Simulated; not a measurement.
The system is MnCl2.

```
Mn Cl
1.0
     6.32745    3.16372    3.16372
     3.16372    6.32745    3.16372
     3.16372    3.16372    6.32745
Mn Cl
2 4
Direct
  0.00000 0.00000 0.00000
  0.50000 0.50000 0.50000
  0.12500 0.12500 0.12500
  0.62500 0.62500 0.62500
  0.37500 0.37500 0.37500
  0.87500 0.87500 0.87500
```

The cell comes from a database or a generator and needn't be the stable form of this composition.

The cell isn't the ideal one: another cell of the same crystal, with 6 atoms.

Program: an electronic-structure code. Alike in all runs: task single point; potentials or basis built-in PAW; cell another cell of the same crystal, with 6 atoms; k mesh 5 × 5 × 5; smearing gaussian 0.05 eV.

Q: Order these runs on this cell by their pressure, lowest first.
A. level PBEsol; spin collinear, ferrimagnetic start; cutoff (eV) 420
B. level r2SCAN+U; spin collinear, antiferromagnetic start; U Mn d U = 6 eV; cutoff (eV) 500; hubbard projectors ortho-atomic (the default); double counting fll (the default)
C. level PBEsol+U; spin collinear, antiferromagnetic start; U Mn d U = 5 eV; cutoff (eV) 420; hubbard projectors ortho-atomic (the default); double counting fll (the default)

A: A (-2.4 GPa), C (0.2 GPa), B (2.8 GPa).

Caveats: the PAW data sets come from PBE, with cores solved anew for the run's functional, which leaves a small shift of forces and pressure; the magnetic or orbital state may not be the lowest (some runs).

Not every run made on this cell is shown here.

Wall times with 6 atoms in the input: PBEsol+U single point, 9.6 s; PBEsol single point, 9.7 s; r2SCAN+U single point, 17 s. They ran on 2 threads of Arm Neoverse V1. Launch command: `dft run input.yaml --threads 2 --pin off --max-ram 5632MiB --backend cpu --events-out ev --progress --plain --runs-dir out`. The times give a sense of scale, and aren't a controlled comparison. The hosts were shared with other jobs. The program was a development build.
